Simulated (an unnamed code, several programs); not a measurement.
An ordered 8-atom cell of SrCa3Se4 on the rocksalt lattice (I4/mmm), relaxed with r2SCAN in the unnamed code (plane waves, PAW): the symmetry is I4/mmm (No. 139, tetragonal); conventional cell a = 6.034 Å, c = 12.033 Å, 27.38 Å³ an atom. Ca is surrounded by 6 Se at 3.01–3.02 Å; Se is surrounded by 4 Ca at 3.01–3.02 Å and 2 Sr at 3.02 Å; Ca is surrounded by 6 Se at 2.93–3.02 Å; Se is surrounded by 5 Ca at 2.93–3.02 Å and 1 Sr at 3.08 Å; Sr is surrounded by 6 Se at 3.02–3.08 Å. The cell was then scaled with its shape and fractional coordinates held, which makes it stiffer than a relaxed compression. Note: simulated data, non-magnetic, for a generated structure that need not be the stable one.

| V (Å³/atom) | E (meV/atom) |
| --- | --- |
| 25.740 | 16.99 |
| 26.561 | 4.01 |
| 27.383 | 0.00 |
| 29.026 | 13.93 |

Q: Pass a cubic E = c₀ + c₁u + c₂u² + c₃u³, with u = V − 27.177 Å³, through these points.

A: c₀ = 0.23, c₁ = -2.324, c₂ = 5.959, c₃ = -0.3758 (meV and Å³).

Q: Where is the minimum, and what bulk modulus follows?

A: dE/du = 0 at u = +0.199, so V₀ = 27.38 Å³. B = V₀ d²E/dV² = 27.38 × (2c₂ + 6c₃u) = 27.38 × 11.471 = 314 meV/Å³, and 1 meV/Å³ is 0.16022 GPa: 50 GPa. A third-order Birch-Murnaghan fit to all five points gives 27.38 Å³ and 50 GPa.

Q: Predict the energy and the pressure at the withheld volume, 28.204 Å³.

A: With u = +1.027: E ≈ 3.72 meV and P = −dE/dV ≈ -1.40 GPa. The run gives 3.67 meV and, from its stress, -1.39 GPa.

Run times: 5 of the runs behind this (r2SCAN single point; inputs of 8 atoms) took 24 to 26 s of wall time each (median 25 s), on 2 threads of Arm Neoverse V2. Launch command: `dft run input.yaml --threads 2 --pin off --max-ram 3686MiB --backend cpu --events-out ev --progress --plain --runs-dir out`. The hosts were shared with other jobs. The unnamed code was a development build.
